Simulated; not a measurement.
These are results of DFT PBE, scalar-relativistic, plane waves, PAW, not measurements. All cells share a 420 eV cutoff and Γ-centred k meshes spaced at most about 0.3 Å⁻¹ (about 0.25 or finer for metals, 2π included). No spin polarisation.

Temperature and zero-point effects are left out.

Compare these two cells of Rb₃AlAu, each relaxed at this level.

A.

```yaml
crystal:
  lattice:
    - [6.57156, 0.00000, 0.00000]
    - [0.00000, 6.57156, 0.00000]
    - [0.00000, 0.00000, 6.57156]
  atoms:
    - { symbol: Rb, position: [0.50000, 0.00000, 0.00000] }
    - { symbol: Rb, position: [0.00000, 0.50000, 0.00000] }
    - { symbol: Rb, position: [0.00000, 0.00000, 0.50000] }
    - { symbol: Al, position: [0.50000, 0.50000, 0.50000] }
    - { symbol: Au, position: [0.00000, 0.00000, 0.00000] }
```

B.

```yaml
crystal:
  lattice:
    - [6.80605, 0.00000, 0.00000]
    - [0.00000, 6.80605, 0.00000]
    - [0.00000, 0.00000, 6.80605]
  atoms:
    - { symbol: Rb, position: [0.50000, 0.50000, 0.00000] }
    - { symbol: Rb, position: [0.00000, 0.50000, 0.50000] }
    - { symbol: Rb, position: [0.50000, 0.00000, 0.50000] }
    - { symbol: Al, position: [0.50000, 0.50000, 0.50000] }
    - { symbol: Au, position: [0.00000, 0.00000, 0.00000] }
```

Question: Which arrangement of the elements on these sites is preferred, and by what margin?

Answer: A is lower, by 160 meV/atom. The two share one framework of sites and differ in which element sits where. A has the antiperovskite type, space group Pm-3m (No. 221), 56.8 Å³/atom and no gap on its mesh; B has the antiperovskite type, space group Pm-3m (No. 221), 63.1 Å³/atom and no gap. Counting all near atoms (those within 1.25 times the shortest distance at each site; a plus sign parts nearer from farther groups), A has Rb 2, Al 12+8, Au 6 and B has Rb 2, Al 6, Au 12+8. The denser one is the lower, and pressure would at first widen the difference. Even the lower one lies +0.25 eV/atom against the reference forms of the elements (uncorrected), so neither is stable at this level. Both come from invented guesses.

These runs have no spin–orbit coupling, which can matter for Au. Cells relaxed within their symmetry can be saddle points.
